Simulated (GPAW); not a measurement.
Runs of GPAW 26.7.0 on GaF. Symmetry: P4/mmm, No. 123, tetragonal system. The conventional cell has a = 2.888 Å, b = 2.888 Å, c = 3.916 Å, α = 90.00°, β = 90.00°, γ = 90.00°. Ga (site symmetry 4/mmm) has 8 F at 2.83 Å and 4 Ga at 2.89 Å as nearest neighbours. F (site symmetry 4/mmm) is surrounded by 8 Ga at 2.83 Å and 4 F at 2.89 Å. The cell was built by a generator and needn't be a form met in nature.

```tsv
level	potentials or basis	eigensolver	older calculator (legacy_gpaw)	pressure (GPa)
AM05	PAW data sets generated in the run's folder for this functional, pw	-	-	-7.7
PBE	GPAW PAW data sets (gpaw-data 1.2.1), pw	-	-	(a)
BLYP	PAW data sets generated in the run's folder for this functional, pw	davidson	-	(b)
revPBE	the program's PAW data sets (release 1.2.1) made for this functional, pw	-	-	-3.3
r2SCAN	GPAW PAW data sets (gpaw-data 1.2.1), pw	-	-	-8.0
RPBE	the program's PAW data sets (release 1.2.1) made for this functional, pw	-	-	-2.6
```

Alike in all rows: task band structure; no spin polarisation; cell as given; k mesh 9 × 9 × 7; cutoff (eV) 800; smearing fermi-dirac 0.05 eV.

**Question.** Estimate the missing entries.

**Answer.** (a) -5.2; (b) -2.0.

Caveats: the PAW data sets were made with another functional, which shifts forces and pressure a little (some runs).

Wall-clock times with 2 atoms in the input: BLYP band structure, 37 s; PBE band structure, 38 s; RPBE band structure, 38 s; revPBE band structure, 39 s; AM05 band structure, 40 s; r2SCAN band structure, 1.8 min. They ran on one thread of Arm Neoverse V1. This isn't a like-for-like benchmark. The hosts were shared with other jobs, which can slow a run.
